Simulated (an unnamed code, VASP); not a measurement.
One calculation of TaS2, two programs

Contents of INCAR:

```
  PREC = Accurate
  ENCUT = 520
  EDIFF = 1E-6
  ISMEAR = 0
  SIGMA = 0.04
  LREAL = False
  LASPH = True
  NELM = 100
  ALGO = Fast
  ISIF = 2
  LWAVE = False
  LCHARG = False
  LDIPOL = True
  IDIPOL = 3
  DIPOL = 0.5 0.5 0.380
  GGA = PS
  IVDW = 13
  NBANDS = 18
```

File KPOINTS:

```
regular mesh
0
Gamma
  12 12 1
```

The input POSCAR:

```
TaS2
1.0
    3.2356011325      0.0000000000      0.0000000000
   -1.6178005663      2.8021127773      0.0000000000
    0.0000000000      0.0000000000     24.5200000000
S Ta
2 1
Direct
    0.6666666667      0.3333333333      0.3157666607
    0.6666666667      0.3333333333      0.4443318284
    0.3333333333      0.6666666667      0.3803559441
```

Input for the unnamed code:

```yaml
crystal:
  lattice:
    - [3.2356011325, 0.0, 0.0]
    - [-1.6178005663, 2.8021127773, 0.0]
    - [0.0, 0.0, 24.52]
  atoms:
    - { symbol: S, position: [0.6666666667, 0.3333333333, 0.3157666607] }
    - { symbol: Ta, position: [0.3333333333, 0.6666666667, 0.3803559441] }
    - { symbol: S, position: [0.6666666667, 0.3333333333, 0.4443318284] }
basis:
  ecutwfc: 420
kpoints:
  mp_grid: { grid: [12, 12, 1] }
hamiltonian:
  xc: pbesol
  dispersion: d4
  pseudopotentials: { kind: paw, paw: { folder: soft_1 } }
scf:
  occupations: { method: gaussian, width: 0.04 }
  n_extra_bands: 7
  max_iter: 160
output:
  forces: true
  eigenvalues: true
efield:
  axis: 3
  dipole_correction: true
```

Alike in both runs: task single point; functional PBEsol; dispersion D4; k mesh 12 × 12 × 1; occupations gaussian, width 0.04 eV; no spin polarisation.

```csv
,VASP,unnamed code
version,VASP 6.6.1,unnamed code
potentials or method,"VASP PAW PBE potentials, release 64 (S, Ta_pv)","scalar-relativistic, plane waves, PAW"
plane-wave cutoff (eV),520,420
valence electrons in the cell,23,25
```

```tsv
	VASP	unnamed code	unnamed code less VASP
gap on the k mesh at the Fermi level (eV)	none	none	-
rms of the force components (eV/Å)	0.079	0.079	0.0000
```

A gap of «none» marks a metal or a gap that the smearing closes. With one functional, cell and mesh, what is left measures potentials, basis and numerics. The two sets of potentials don't hold the same shells in valence. The unnamed code warned: «pseudo_functional_mismatch».

Caveats: the PAW data sets were made with another functional, which shifts forces and pressure a little (VASP). Spin-orbit coupling is left out, which matters for the levels of Ta.

How long it took:

|  | unnamed code | VASP |
| --- | --- | --- |
| wall time | 2.3 s | not given |
| run on | 2 threads | 1 core |
| processor | AMD EPYC 9R45 (Zen 5) | Intel Xeon Platinum 8375C (Ice Lake) |
| launch command | `dft run input.yaml --threads 2 --pin off --max-ram 5120MiB --backend cpu --events-out ev --progress --plain --runs-dir out` | `mpirun -np 1 vasp_std > vasp.out` |

Each time is that of a single run on a shared host, so it is rough. A run may also have computed things that aren't shown. The unnamed code was a development build.
